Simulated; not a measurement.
Predict the output of the script below (the Python package of the program (0.2.0)).

`run_prototypes.py`:
```python
import warnings

import dft
import numpy as np
import pandas as pd

CUTOFF_EV = 460
KSPACING = 0.33
OCCUPATIONS = "cold"
WIDTH_EV = 0.1


def reo3(a_site, b_site, a):
    return (
        dft.Lattice.cubic(a)
        .space_group(221)
        .atom(a_site, (0, 0, 0))
        .atom(b_site, (0.5, 0, 0))
    )


def cu3au(first, second, a):
    return (
        dft.Lattice.cubic(a)
        .space_group(221)
        .atom(first, (0, 0, 0))
        .atom(second, (0, 0.5, 0.5))
    )


def fe3al(a_site, b_site, a):
    return (
        dft.Lattice.fcc(a)
        .space_group(225)
        .atom(a_site, (0, 0, 0))
        .atom(b_site, (0.5, 0.5, 0.5))
        .atom(b_site, (0.25, 0.25, 0.25))
        .primitive()
    )


def solve(name, crystal):
    calc = (
        crystal.calculation()
        .functional(dft.Functional.LDA)
        .basis(CUTOFF_EV)
        .kpoints(spacing=KSPACING)
        .occupations(OCCUPATIONS, width=WIDTH_EV)
        .stress()
        .band_table()
    )
    calc = calc.relax(force_tolerance=0.01, cell=True)
    return calc.run(threads=1)

def relaxed_twice(name, crystal):
    # the second pass draws mesh and plane waves anew for the relaxed cell
    first = solve(name, crystal)
    again = dft.Crystal(lattice=dft.Lattice.of(first.lattice.cell_ang))
    for site in first.report["lattice"]["sites"]:
        again = again.atom(site["symbol"], site["position_frac"])
    return solve(name, again)


def volume_per_atom(outcome):
    return abs(np.linalg.det(outcome.lattice.cell_ang)) / len(outcome.lattice.sites)


def pressure_gpa(outcome):
    return float(np.trace(outcome.report["stress_gpa"]) / 3)


def main() -> None:
    warnings.simplefilter("ignore", dft.DeckWarning)

    phases = {}
    phases["ReO3"] = reo3("Pd", "Au", 4.44)
    phases["Cu3Au"] = cu3au("Pd", "Au", 4.07)
    phases["Fe3Al"] = fe3al("Pd", "Au", 6.46)

    done = {name: relaxed_twice(name, crystal) for name, crystal in phases.items()}

    energy = {name: o.report["energy_sigma0_ev"] / len(o.lattice.sites) for name, o in done.items()}
    lowest = min(energy.values())
    rows = [(name, len(o.lattice.sites), 1000 * (energy[name] - lowest), volume_per_atom(o), pressure_gpa(o)) for name, o in done.items()]
    rows.sort(key=lambda row: row[2])
    print(pd.DataFrame(rows, columns=["phase", "atoms", "dE (meV/atom)", "V (A^3/atom)", "P (GPa)"]).round(4).to_string(index=False))
    print("order:", " < ".join(row[0] for row in rows))


if __name__ == "__main__":
    main()
```

```console
$ python run_prototypes.py
phase  atoms  dE (meV/atom)  V (A^3/atom)  P (GPa)
Cu3Au      4         0.0000       15.8804  -0.0100
Fe3Al      4        54.7351       15.9617   0.0074
 ReO3      4      1493.7702       30.2067  -0.0012
order: Cu3Au < Fe3Al < ReO3
```

Caveats:
- For the metals among these phases the mesh is modest: differences between phases can be off by up to 40 meV an atom.
- Pressure is positive in compression.
- Spin-orbit coupling, which matters for elements this heavy, is left out.
- The cells are built on prototypes, so most aren't the phase found in nature. Rows bear the name of their start, and a relaxation keeps or raises the symmetry. Differences under about 40 meV an atom lie within the error of mesh and functional.
- It ran for 69 s on 1 thread of Arm Neoverse V2, on a shared host, peak memory 0.5 GiB.

(Lines on the test bed's own set-up are left out of the output.)
